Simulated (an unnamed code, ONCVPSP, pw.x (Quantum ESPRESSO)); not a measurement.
## pw.x on bcc Ta: one setting changed

Potential: optimised norm-conserving Vanderbilt (ONCV), ONCVPSP 4.0.1.1 (patched build), LDA (Perdew-Wang 92); core [Kr] 4d10 4f14, reference 5s2 5p6 5d3 6s2; waves: 5s+6s: rc 1.95 bohr, ncon 4, nbas 7, qcut 7.1 1/bohr, 2 projectors; 5p: rc 1.85 bohr, ncon 4, nbas 8, qcut 6.9 1/bohr, 2 projectors, debl 3.6 Ha; 5d: rc 1.85 bohr, ncon 4, nbas 9, qcut 5.7 1/bohr, 2 projectors, debl 1.3 Ha; local part: polynomial inside 1.65 bohr (lpopt 4, dvloc0 2.5 Ha); core correction: Teter function, fcfact 3.75, rcfact 1.2.

The reference run (k-mesh 14³, cutoffs 50/200 Ry, Fermi–Dirac 0.01 Ry, mixing_beta 0.4, conv_thr 1e-9, no spin) gives -1.66 GPa at 17.128 Å³/atom, where all-electron LAPW gives 1.38 GPa. This run, with its own iteration cap, changes occupations to fixed, a wrong or extreme entry chosen on purpose.

```
&control
  calculation='scf', prefix='x', pseudo_dir='./', outdir='./tmp', tstress=.true., disk_io='none'
/
&system
  ibrav=0, nat=1, ntyp=1, ecutwfc=50, ecutrho=200, nbnd=14,
  occupations='fixed'
/
&electrons
  conv_thr=1e-09, mixing_beta=0.4, electron_maxstep=70
/
ATOMIC_SPECIES
Ta 1.0 Ta.UPF
CELL_PARAMETERS angstrom
  -1.62386113 1.62386113 1.62386113
  1.62386113 -1.62386113 1.62386113
  1.62386113 1.62386113 -1.62386113
ATOMIC_POSITIONS crystal
Ta 0.0000 0.0000 0.0000
K_POINTS automatic
14 14 14 0 0 0
```

```bash
pw.x < Ta.scf.in > Ta.scf.out
```

Question: How does the run end?

Answer: It stops with "electrons: charge is wrong: smearing is needed".

```
Message from routine setup:
     the system is metallic, specify occupations
     Message from routine setup:
     using ibrav=0 with symmetry is DISCOURAGED, use correct ibrav instead
     lattice parameter (alat)  =       5.3151  a.u.
     unit-cell volume          =     115.5855 (a.u.)^3
     number of electrons       =        13.00
     number of Kohn-Sham states=           14
     kinetic-energy cutoff     =      50.0000  Ry
     charge density cutoff     =     200.0000  Ry
     scf convergence threshold =      1.0E-09
     Exchange-correlation= SLA  PW   NOGX NOGC
     number of k points=   104
     iteration #  1     ecut=    50.00 Ry     beta= 0.40
     Error in routine electrons (1):
     charge is wrong: smearing is needed
```

The run took about 5.4 s on one core of a shared host (Neoverse-N1, 64 threads, 124 GiB, load 52).

Quantum ESPRESSO was version 7.5.
